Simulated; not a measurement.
Structure: Ba3CaSe4, ordered on the rocksalt lattice (I4/mmm) with 8 atoms a cell, at its r2SCAN minimum. The symmetry is I4/mmm (No. 139, tetragonal); conventional cell a = 6.515 Å, c = 12.938 Å, 34.32 Å³ an atom. Ca has 6 Se at 3.02–3.26 Å; Se has 1 Ca at 3.02 Å and 5 Ba at 3.26–3.45 Å; Ba has 6 Se at 3.23–3.26 Å; Se has 4 Ba at 3.23–3.26 Å and 2 Ca at 3.26 Å; Ba has 6 Se at 3.26–3.45 Å.

```yaml
crystal:
  lattice:
    - [-3.25745, 3.25745, 6.46894]
    - [3.25745, -3.25745, 6.46894]
    - [3.25745, 3.25745, -6.46894]
  atoms:
    - { symbol: Ca, position: [0.00000, 0.00000, 0.00000] }
    - { symbol: Se, position: [0.76639, 0.76639, 0.00000] }
    - { symbol: Ba, position: [0.25000, 0.75000, 0.50000] }
    - { symbol: Se, position: [0.00000, 0.50000, 0.50000] }
    - { symbol: Ba, position: [0.50000, 0.50000, 0.00000] }
    - { symbol: Se, position: [0.23361, 0.23361, 0.00000] }
    - { symbol: Ba, position: [0.75000, 0.25000, 0.50000] }
    - { symbol: Se, position: [0.50000, 0.00000, 0.50000] }
```

4 runs of the program on this cell differ in the functional (and in the settings that go with it). Levels are in eV from each run's valence top; v1 is the last filled band, c1 the first empty one.

Run A, mean stress +0.2 GPa (compression positive):
```tsv
point	v5	v3	v1	c1	c2	c3
Γ	-0.24	-0.01	0.00	2.02	2.81	3.54
X	-1.06	-0.95	-0.45	4.14	4.34	4.41
P	-1.10	-0.84	-0.75	4.18	4.19	4.19
```

Run B, mean stress 0.0 GPa (compression positive):
```tsv
point	v5	v3	v1	c1	c2	c3
Γ	-0.24	-0.01	0.00	2.41	3.46	3.97
X	-1.06	-0.95	-0.44	4.61	4.78	4.97
P	-1.09	-0.83	-0.76	4.65	4.67	4.67
```

Run C, mean stress -0.2 GPa (compression positive):
```tsv
point	v5	v3	v1	c1	c2	c3
Γ	-0.27	0.00	0.00	2.87	3.71	4.51
X	-1.14	-0.98	-0.49	5.23	5.30	5.36
P	-1.18	-0.90	-0.75	5.15	5.18	5.18
```

Run D, mean stress -0.2 GPa (compression positive):
```tsv
point	v5	v3	v1	c1	c2	c3
Γ	-0.29	0.00	0.00	3.54	4.35	5.21
X	-1.18	-1.02	-0.52	5.94	6.00	6.03
P	-1.22	-0.94	-0.78	5.85	5.87	5.87
```

Question: Match the runs to PBE, r2SCAN, HSE06, PBE0.

Answer: A is PBE, B is r2SCAN, C is HSE06, D is PBE0. In order of the gap: PBE 2.02, r2SCAN 2.41, HSE06 2.87, PBE0 3.54 eV.

Note: simulated data, non-magnetic, for a generated structure that need not be the stable one.

Spin-orbit coupling is left out.

The stress of a hybrid is loosely converged in these runs.
